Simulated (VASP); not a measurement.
# C₂H₅F: training a force field on the fly

C₂H₅F, molecule in box, 8 atoms in the cell. PBE, machine-learned force field trained on the fly; PAW potentials C, F, H (PBE set).

## Input

INCAR.step1:
```
PREC = Normal
ENCUT = 400
EDIFF = 1E-5
LREAL = False
ALGO = Fast
NELMIN = 4
NELM = 100
ISYM = 0
ISMEAR = 0
SIGMA = 0.05
LWAVE = False
LCHARG = False
IBRION = 0
ISIF = 2
TEBEG = 300
POTIM = 0.7
RANDOM_SEED = 193641 0 0
MDALGO = 1
ANDERSEN_PROB = 0.1
NSW = 160
ML_LMLFF = True
ML_MODE = train
ML_CTIFOR = 1E-6
ML_WTSIF = 1E-10
ML_NMDINT = 1
ML_ICRITERIA = 0
```

INCAR.step2:
```
PREC = Normal
ENCUT = 400
EDIFF = 1E-5
LREAL = False
ALGO = Fast
NELMIN = 4
NELM = 100
ISYM = 0
ISMEAR = 0
SIGMA = 0.05
LWAVE = False
LCHARG = False
IBRION = 0
ISIF = 2
TEBEG = 180
POTIM = 0.7
RANDOM_SEED = 607725 0 0
MDALGO = 3
LANGEVIN_GAMMA = 10 10 10
NSW = 2000
TEEND = 375
ML_LMLFF = True
ML_MODE = train
ML_CTIFOR = 0.02
ML_WTSIF = 1E-10
ML_NMDINT = 2
```

INCAR.step3:
```
PREC = Normal
ENCUT = 400
EDIFF = 1E-5
LREAL = False
ALGO = Fast
NELMIN = 4
NELM = 100
ISYM = 0
ISMEAR = 0
SIGMA = 0.05
LWAVE = False
LCHARG = False
ML_LMLFF = True
ML_MODE = refit
ML_WTSIF = 1E-10
```

INCAR.step4:
```
PREC = Normal
ENCUT = 400
ISYM = 0
ISMEAR = 0
SIGMA = 0.05
LWAVE = False
LCHARG = False
ML_LMLFF = True
ML_MODE = run
NWRITE = 2
IBRION = -1
NSW = 0
```

INCAR.step5:
```
PREC = Normal
ENCUT = 400
EDIFF = 1E-5
LREAL = False
ALGO = Fast
NELMIN = 4
NELM = 100
ISYM = 0
ISMEAR = 0
SIGMA = 0.05
LWAVE = False
LCHARG = False
```

INCAR.step6:
```
PREC = Normal
ENCUT = 400
ISYM = 0
ISMEAR = 0
SIGMA = 0.05
LWAVE = False
LCHARG = False
ML_LMLFF = True
ML_MODE = run
NWRITE = 0
IBRION = 2
NSW = 300
EDIFFG = -2E-4
ISIF = 2
```

KPOINTS:
```
k-points
0
Gamma
  1 1 1
```

POSCAR.step1:
```
H5C2F
1.0
    9.5000000000      0.0000000000      0.0000000000
    0.0000000000      9.0000000000      0.0000000000
    0.0000000000      0.0000000000      8.5000000000
C F H
2 1 5
Direct
    0.4430105300      0.5651277700      0.4703764700
    0.5282842100      0.4355722300      0.5286235200
    0.6635368400      0.4814277700      0.5658000000
    0.3364631600      0.5285166700      0.4411999900
    0.4904105300      0.6130833300      0.3649882300
    0.4357894700      0.6513611100      0.5603058800
    0.5372947400      0.3486388900      0.4391764700
    0.4825263200      0.3870277700      0.6350117700
```

Commands (each step's output is kept before the next begins):
```
cat potpaw_PBE.64/C/POTCAR potpaw_PBE.64/F/POTCAR potpaw_PBE.64/H/POTCAR > POTCAR
cp INCAR.step1 INCAR
cp POSCAR.step1 POSCAR
mpirun -np 4 vasp_gam > vasp.out
cp ML_ABN ../ML_AB
cp CONTCAR POSCAR
cp ../ML_AB ML_AB
cp INCAR.step2 INCAR
mpirun -np 4 vasp_gam > vasp.out
cp ML_ABN ../ML_AB
cp CONTCAR POSCAR
cp ../ML_AB ML_AB
cp INCAR.step3 INCAR
mpirun -np 4 vasp_gam > vasp.out
cp ML_FFN ../ML_FF
cp ../ML_FF ML_FF
rm ML_AB
cp INCAR.step4 INCAR
mpirun -np 4 vasp_gam > vasp.out
cp INCAR.step5 INCAR
mpirun -np 4 vasp_gam > vasp.out
cp INCAR.step6 INCAR
cp POSCAR.step1 POSCAR
mpirun -np 4 vasp_gam > vasp.out
cp CONTCAR ../POSCAR.min
cp CONTCAR POSCAR
cp INCAR.step5 INCAR
mpirun -np 4 vasp_gam > vasp.out
cp INCAR.step4 INCAR
mpirun -np 4 vasp_gam > vasp.out
```

## Result

- Force error of the fit (eV/Å): 0.008
- Energy error of the fit (eV/atom): 0.0001
- DFT steps: 240

The training runs are MD at 180 to 375 K, 1.5 ps in all.

Between the last frame of the training run and the structure relaxed on the force field, the force field gives 0.157 eV and DFT 0.155 eV.

ML_LOGFILE.step1:
```
# STATUS This line describes the overall status of each step.
# STATUS
# STATUS nstep ..... MD time step or input structure counter
# STATUS state ..... One-word description of step action
# STATUS             - "accurate"  (1) : Errors are low, force field is used
# STATUS             - "threshold" (2) : Errors exceeded threshold, structure is sampled from ab initio
# STATUS             - "learning"  (3) : Stored configurations are used for training force field
# STATUS             - "critical"  (4) : Errors are high, ab initio sampling and learning is enforced
# STATUS             - "predict"   (5) : Force field is used in prediction mode only, no error checking
# STATUS             - "predfast"  (6) : Prediction mode only, no error checking, no error estimates
# STATUS             - "interval"  (7) : Errors exceeded threshold, but too close to last sampling (ML_NMDINT)
# STATUS is ........ Integer representation of above one-word description (integer in parenthesis)
# STATUS doabin .... Perform ab initio calculation (T/F)
# STATUS iff ....... Force field available (T/F, False after startup hints to possible convergence problems)
[... 34 lines left out ...]
BEEF                  157   8.66785064E-06   1.06278898E-02   5.29132745E-03   1.00000000E-06   6.76550256E-02   4.34896838E-02
BEEF                  158   8.56693382E-06   1.01183818E-02   5.12199117E-03   1.00000000E-06   6.59804220E-02   4.22567377E-02
BEEF                  159   8.07558953E-06   9.79220870E-03   4.88851560E-03   1.00000000E-06   6.50473004E-02   4.11746060E-02
BEEF                  160   8.05750001E-06   9.94048409E-03   4.88192826E-03   1.00000000E-06   6.46017335E-02   4.06850754E-02
ERR                   157   1.51910661E-04   1.89695120E-02   2.59116862E+00
ERR                   158   1.52527409E-04   1.89316634E-02   2.60174062E+00
ERR                   159   1.51584213E-04   1.88159841E-02   2.60707147E+00
ERR                   160   1.51416066E-04   1.87026911E-02   2.61539371E+00
```

ML_LOGFILE.step2:
```
# STATUS This line describes the overall status of each step.
# STATUS
# STATUS nstep ..... MD time step or input structure counter
# STATUS state ..... One-word description of step action
# STATUS             - "accurate"  (1) : Errors are low, force field is used
# STATUS             - "threshold" (2) : Errors exceeded threshold, structure is sampled from ab initio
# STATUS             - "learning"  (3) : Stored configurations are used for training force field
# STATUS             - "critical"  (4) : Errors are high, ab initio sampling and learning is enforced
# STATUS             - "predict"   (5) : Force field is used in prediction mode only, no error checking
# STATUS             - "predfast"  (6) : Prediction mode only, no error checking, no error estimates
# STATUS             - "interval"  (7) : Errors exceeded threshold, but too close to last sampling (ML_NMDINT)
# STATUS is ........ Integer representation of above one-word description (integer in parenthesis)
# STATUS doabin .... Perform ab initio calculation (T/F)
# STATUS iff ....... Force field available (T/F, False after startup hints to possible convergence problems)
[... 34 lines left out ...]
BEEF                 1997   1.01586114E-05   7.00502718E-03   3.33612319E-03   1.19664940E-02   4.46487934E-02   2.84338078E-02
BEEF                 1998   1.03057097E-05   7.29889697E-03   3.47552996E-03   1.19664940E-02   4.44392026E-02   2.84952853E-02
BEEF                 1999   1.03825039E-05   7.63362942E-03   3.59398542E-03   1.19664940E-02   4.40754444E-02   2.83966064E-02
BEEF                 2000   1.03157295E-05   7.91253729E-03   3.61178980E-03   1.19664940E-02   4.33718723E-02   2.79553426E-02
ERR                  1874   1.61564575E-04   1.68381233E-02   2.68375965E+00
ERR                  1903   1.63988927E-04   1.71052859E-02   2.69645679E+00
ERR                  1920   1.66299639E-04   1.70483864E-02   2.69125250E+00
ERR                  1930   1.65290526E-04   1.68371218E-02   2.69492452E+00
```

ML_LOGFILE.step3:
```
# STATUS This line describes the overall status of each step.
# STATUS
# STATUS nstep ..... MD time step or input structure counter
# STATUS state ..... One-word description of step action
# STATUS             - "accurate"  (1) : Errors are low, force field is used
# STATUS             - "threshold" (2) : Errors exceeded threshold, structure is sampled from ab initio
# STATUS             - "learning"  (3) : Stored configurations are used for training force field
# STATUS             - "critical"  (4) : Errors are high, ab initio sampling and learning is enforced
# STATUS             - "predict"   (5) : Force field is used in prediction mode only, no error checking
# STATUS             - "predfast"  (6) : Prediction mode only, no error checking, no error estimates
# STATUS             - "interval"  (7) : Errors exceeded threshold, but too close to last sampling (ML_NMDINT)
# STATUS is ........ Integer representation of above one-word description (integer in parenthesis)
# STATUS doabin .... Perform ab initio calculation (T/F)
# STATUS iff ....... Force field available (T/F, False after startup hints to possible convergence problems)
[... 20 lines left out ...]
# BEEF bee_ave_stress ... Bayesian error estimate of stresses (average) (kB)
# BEEF              nstep       bee_energy    bee_max_force    bee_ave_force        threshold   bee_max_stress   bee_ave_stress
# BEEF                  2                3                4                5                6                7                8
# SPRSC This line shows the results of sparsification regarding the number
# SPRSC of reference structures and local reference configurations.
# SPRSC
STATUS                  0  learning  3      T      F         0         0
STATUS                  1  accurate  1      F      T         1         1
SPRSC                   0       240       240 C        191       191 F        101       101 H        397       397
ERR                     0   8.09198905E-05   7.68292330E-03   2.63788369E+00
```

Limits: the nuclei move classically.

VASP 6.6.1 took 444 s on 4 cores (Intel Xeon Platinum 8488C (Sapphire Rapids)), a shared host.
